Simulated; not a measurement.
Trial structures of In₂Au: starts and ends

These are results of an electronic-structure code, DFT PBE, scalar-relativistic, plane waves, PAW, not measurements. All cells share a 420 eV cutoff and Γ-centred k meshes spaced at most about 0.3 Å⁻¹ (about 0.25 or finer for metals, 2π included). No spin polarisation in the final relaxations.

Each guess was relaxed in cell and atoms at zero pressure, within the symmetry of its start. All energies are static (0 K, no zero-point motion). Coordination counts all near atoms (those within 1.25 times the shortest distance at each site; a plus sign parts nearer from farther groups; a slash parts the counts of unlike sites).

```
guess    made from  start group  V start (Å³/atom)               end group  V end (Å³/atom)  coordination at the end  gap on mesh (eV)  E over the lowest end (meV/atom)
    1   Hg2Rh type       P4/mmm               21.8                  P4/mmm             26.0               In 8, Au 8                 0                                45
    2   PtSe2 type        P-3m1               19.9  P-3m1 (cadmium iodide)             24.4             In 3+3, Au 6                 0                                 0
    3  random cell        F-43m               28.4                       ?                ?                        ?                 ?                                 ?
    4  random cell       P4/mmm               50.6                  P4/mmm             31.2           In 2+2, Au 4+2                 0                               239
```

Guess 3 as it starts:

```yaml
crystal:
  lattice:
    - [0.00000, 3.49178, 3.49178]
    - [3.49178, 0.00000, 3.49178]
    - [3.49178, 3.49178, 0.00000]
  atoms:
    - { symbol: In, position: [0.50000, 0.50000, 0.50000] }
    - { symbol: In, position: [0.25000, 0.25000, 0.25000] }
    - { symbol: Au, position: [0.75000, 0.75000, 0.75000] }
```

Q: Predict the end of this guess and its energy over the lowest end.

A: It ends in space group F-43m (No. 216), with a = 6.794 Å, 26.1 Å³/atom and no gap. It lies 138 meV/atom over the lowest end, above guess 1 and below guess 4. Counting all near atoms, this end has In 8/4+6, Au 4+6 and the lowest (guess 2) has In 3+3, Au 6.

```cif
data_structure
_symmetry_space_group_name_H-M 'P 1'
_symmetry_Int_Tables_number 1
_cell_length_a 4.8038
_cell_length_b 4.8038
_cell_length_c 4.8038
_cell_angle_alpha 60.000
_cell_angle_beta 60.000
_cell_angle_gamma 60.000
_cell_volume 78.39
loop_
_atom_site_label
_atom_site_type_symbol
_atom_site_fract_x
_atom_site_fract_y
_atom_site_fract_z
_atom_site_occupancy
In1 In 0.50000 0.50000 0.50000 1
In2 In 0.25000 0.25000 0.25000 1
Au1 Au 0.75000 0.75000 0.75000 1
```

Energies over the elements count from the elements' standard structures at the same level, with no fitted energy shifts.

Q: Is the lowest end bound against the elements?

A: Yes: its formation energy is −0.13 eV/atom. Whether it is stable depends on the other phases of the system, which aren't compared here.

These runs have no spin–orbit coupling, which can matter for Au. Cells relaxed within their symmetry can be saddle points. The part of the Crystallography Open Database at hand lists In2Au in space group No. 225, which no cell shown has. Some types were kept out of the candidates beforehand, so the set may lack a known form.

Run times: 4 of the runs behind this (PBE cell relaxation; inputs of 3 atoms) took 34 to 75 s of wall time each, on one thread of Intel Xeon Platinum 8559C (Emerald Rapids). Launch command: `dft run input.yaml --threads 1 --pin off --max-ram 2560MiB --backend cpu --events-out ev --progress --plain --runs-dir out`. The hosts were shared with other jobs. The program was a development build.
